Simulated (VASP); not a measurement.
Runs of VASP 6.6.1 on Sc2C. The structure is cubic, space group Fm-3m (No. 225). The conventional cell has a = 5.642 Å, b = 5.642 Å, c = 5.642 Å, α = 90.00°, β = 90.00°, γ = 90.00°. Sc (site symmetry -43m) has 4 C at 2.44 Å as nearest neighbours. Around C (site symmetry m-3m) lie 8 Sc at 2.44 Å. The cell was built by a generator and needn't be a form met in nature.

| level | gap on the mesh (eV) | pressure (GPa) | relaxed volume (Å³/atom) |
| --- | --- | --- | --- |
| PBEsol+rVV10 | none | 0.0 | 14.48 |
| PBEsol+D3(BJ) | none | 0.0 | 14.04 |
| PBEsol | none | 0.0 | 14.53 |
| PBEsol+D4 | none | 0.0 | (a) |
| PBEsol+D3 | none | 0.0 | (b) |

Alike in all rows: task relaxation of cell and atoms; potentials or basis VASP PAW PBE potentials, release 64 (Sc_sv, C); no spin polarisation; cell relaxed; k mesh 8 × 8 × 8; cutoff (eV) 600; smearing fermi-dirac 0.05 eV.

Question: Estimate the missing entries.

Answer: (a) 14.29; (b) 14.28.

Caveats: the PAW data sets were made with another functional, which shifts forces and pressure a little; pairwise dispersion overbinds metals, which lowers pressure and volume (some runs).

A gap of «none» marks a metal or a gap under the smearing width.

Timing: 5 timed runs behind this (inputs of 3 atoms) took 61 s to 3.1 min of wall time each (median 66 s), on one MPI rank of Intel Xeon Platinum 8488C (Sapphire Rapids). For example: PBEsol cell relaxation, 61 s; PBEsol+D4 cell relaxation, 67 s. The times give a sense of scale, and aren't a controlled comparison. The hosts were shared, so the times are rough.
